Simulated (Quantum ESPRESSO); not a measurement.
# Si3S: band structure with PBEsol

Crystal: Si3S.

```xyz
4
Lattice="3.7817 0.0000 0.0000 -1.8909 3.2751 0.0000 0.0000 0.0000 6.1946" Properties=species:S:1:pos:R:3 pbc="T T T"
Si    1.2052    0.0000    3.9479
Si   -0.6026    1.0437    3.9479
Si    1.2883    2.2314    3.9479
S     0.0000    0.0000    5.4408
```

The cell was built by a generator and needn't be a form met in nature.

| Property | Result |
| --- | --- |
| Program | Quantum ESPRESSO 7.5 |
| Task | band structure |
| Functional | PBEsol |
| Potentials or basis | PseudoDojo 0.4.1 SR PBE standard |
| Cutoff | 707 eV |
| Density cutoff | 2830 eV |
| k mesh | 8 × 8 × 5 |
| Occupations | gaussian, width 0.1 eV |
| Spin | no spin polarisation |
| Mixing beta | 0.5 |
| Most SCF iterations | 120 |
| SCF threshold | 8e-10 Ry |
| Diagonalization | cg |

- Pressure: 59.7 GPa
- Largest force: 14.350 eV/Å
- Band gap on the k mesh: none (metal or under the smearing width)

Forces on the atoms (eV/Å):
```
Si   7.340  0.000 -4.783
Si  -3.670  6.357 -4.783
Si  -3.670 -6.357 -4.783
S    0.000  0.000 14.350
```

Stress tensor (GPa, compression positive):
```
67.67  0.00  0.00
 0.00 67.67  0.00
 0.00  0.00 43.87
```

Levels at the corners of the path, in eV from the Fermi level:
| point | band 7 | band 8 | band 9 | band 10 | band 11 | band 12 |
| --- | --- | --- | --- | --- | --- | --- |
| Γ | -4.09 | -3.74 | -3.74 | 1.13 | 1.40 | 1.40 |
| M | -4.79 | -2.51 | -0.11 | 0.71 | 2.52 | 3.27 |
| K | -5.00 | -0.80 | -0.80 | -0.50 | 1.48 | 1.48 |
| Γ | -4.09 | -3.74 | -3.74 | 1.13 | 1.40 | 1.40 |
| A | -4.08 | -3.74 | -3.74 | -0.21 | 1.35 | 1.35 |
| L | -4.55 | -2.54 | 0.44 | 0.50 | 2.56 | 2.80 |
| H | -4.77 | -0.83 | -0.83 | -0.48 | 2.08 | 2.08 |
| A | -4.08 | -3.74 | -3.74 | -0.21 | 1.35 | 1.35 |
| L | -4.55 | -2.54 | 0.44 | 0.50 | 2.56 | 2.80 |
| M | -4.79 | -2.51 | -0.11 | 0.71 | 2.52 | 3.27 |
| K | -5.00 | -0.80 | -0.80 | -0.50 | 1.48 | 1.48 |
| H | -4.77 | -0.83 | -0.83 | -0.48 | 2.08 | 2.08 |

Wall time 43 s on 1 thread of AMD EPYC 9R45 96-Core Processor (Zen 5) (shared host), peak memory 0.09 GiB.

Caveat: the potentials were made for another functional, which shifts forces and pressure; the pressure on the cell as given is tens of GPa; this functional lacks dispersion, which binds the layers, so the pressure and a relaxed spacing across them are unreliable.
